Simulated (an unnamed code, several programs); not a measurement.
Al3InN4, ordered on the wurtzite lattice (P3m1) with 8 atoms a cell, relaxed with PBE in the unnamed code (plane waves, PAW): it is trigonal, P3m1 (No. 156); conventional cell a = 3.230 Å, c = 10.546 Å, 11.91 Å³ an atom. Al is surrounded by 4 N at 1.90–1.95 Å; Al is surrounded by 4 N at 1.88–1.95 Å; In is surrounded by 4 N at 2.08–2.21 Å; N is surrounded by 4 Al at 1.90–1.95 Å; N is surrounded by 1 Al at 1.88 Å and 3 In at 2.08 Å; N is surrounded by 3 Al at 1.95 Å and 1 In at 2.21 Å. The cell was then scaled with its shape and fractional coordinates held, which makes it stiffer than a relaxed compression. No spin polarisation and no zero-point or thermal motion; the cell was built from a prototype and may be hypothetical.

```csv
V (Å³/atom),E (meV/atom)
11.194,25.79
11.908,0.00
12.265,5.50
12.623,20.96
```

Problem. Pass a cubic E = c₀ + c₁u + c₂u² + c₃u³, with u = V − 11.998 Å³, through these points.

Solution. c₀ = 0.36, c₁ = +7.968, c₂ = 44.048, c₃ = -6.4801 (meV and Å³).

Problem. Where is the minimum, and what bulk modulus follows?

Solution. dE/du = 0 at u = -0.089, so V₀ = 11.91 Å³. B = V₀ d²E/dV² = 11.91 × (2c₂ + 6c₃u) = 11.91 × 91.545 = 1090 meV/Å³, and 1 meV/Å³ is 0.16022 GPa: 175 GPa. A third-order Birch-Murnaghan fit to all five points gives 11.91 Å³ and 173 GPa.

Problem. Predict the energy and the pressure at the withheld volume, 11.551 Å³.

Solution. With u = -0.447: E ≈ 6.18 meV and P = −dE/dV ≈ +5.65 GPa. The run gives 6.14 meV and, from its stress, +5.62 GPa.

Timing: 5 of the runs behind this (PBE single point; inputs of 8 atoms) needed 3.4 to 3.8 s of wall time each (median 3.6 s), on 2 threads of Arm Neoverse V1. Launch command: `dft run input.yaml --threads 2 --pin off --max-ram 3686MiB --backend cpu --events-out ev --progress --plain --runs-dir out`. The hosts were shared, so the times are rough. The unnamed code was a development build.
